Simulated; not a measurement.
A trial cell of TaTi3Ge8, before relaxation:

```xyz
12
Lattice="2.6088 -4.5973 0.0000 2.6088 4.5973 0.0000 0.0000 0.0000 8.9145" Properties=species:S:1:pos:R:3 pbc="T T T"
Ti    1.3044    2.2986    6.6859
Ti    1.3044   -2.2986    2.2286
Ti    0.0000    0.0000    4.4573
Ta    2.6088    0.0000    0.0000
Ge    3.9132   -0.7631    2.2286
Ge    1.3044   -0.7631    6.6859
Ge    1.3044    0.7631    2.2286
Ge    3.9132    0.7631    6.6859
Ge    2.6088   -1.5355    4.4573
Ge    2.6088    3.0618    0.0000
Ge    2.6088    1.5355    4.4573
Ge    2.6088   -3.0618    0.0000
```

The calculation used DFT PBE, scalar-relativistic, plane waves, PAW. Cutoff 420 eV, Gaussian smearing, Γ-centred meshes. Cell and atoms relax first on a coarse mesh and then on a finer one. In between, the cell is made exact in the group found at 0.06 Å. In metals the finer mesh still leaves noise of several meV/atom or more. The steps can't lower the symmetry of their start. No spin polarisation in the relaxation; trial moments died out in a coarse test.

A guess keeps its type if space group and coordination stay and the shape of the cell changes little (axis ratios within about 15 %, angles within 6°); the volume may change.

Question: Does it keep its structure type, or change into something else?

Answer: It keeps its type. The symmetry stays C222 (No. 21). The volume per atom shrinks by 9.1 %, from 17.8 to 16.2 Å³. The shortest distance goes from 2.69 Å (Ta–Ge and Ti–Ge) to 2.63 Å (Ti–Ge). Counting neighbours within 15 % of an atom's shortest distance, the start has Ge 10, Ta 10, Ti 10 and the end Ge 10, Ta 10, Ti 10.

Energies over the elements count from the elements' standard structures at the same level, with no fitted energy shifts.

Question: At what energy does it end?

Answer: −0.37 eV/atom. Whether it is stable depends on the other phases of the system, which aren't compared here.

The last run used a 10×10×4 mesh (in the run's order of axes) for its 12-atom cell and Gaussian smearing of 0.10 eV. These runs have no spin–orbit coupling, which can matter for Ta. A structure relaxed within its symmetry needn't be a true minimum.

Wall time of the runs with 12 atoms in the input, where recorded: PBE single point (2 runs), 11 to 38 s each; PBE cell relaxation (2 runs), 61 s to 6.8 min each. They ran on 4 threads of Intel Xeon at 2.5 GHz (Skylake/Cascade Lake). Launch command: `dft run input.yaml --threads 4 --pin off --max-ram 8192MiB --backend cpu --events-out ev --progress --plain --runs-dir out`. The times give a sense of scale, and aren't a controlled comparison. The hosts were shared, and the program was a development build.
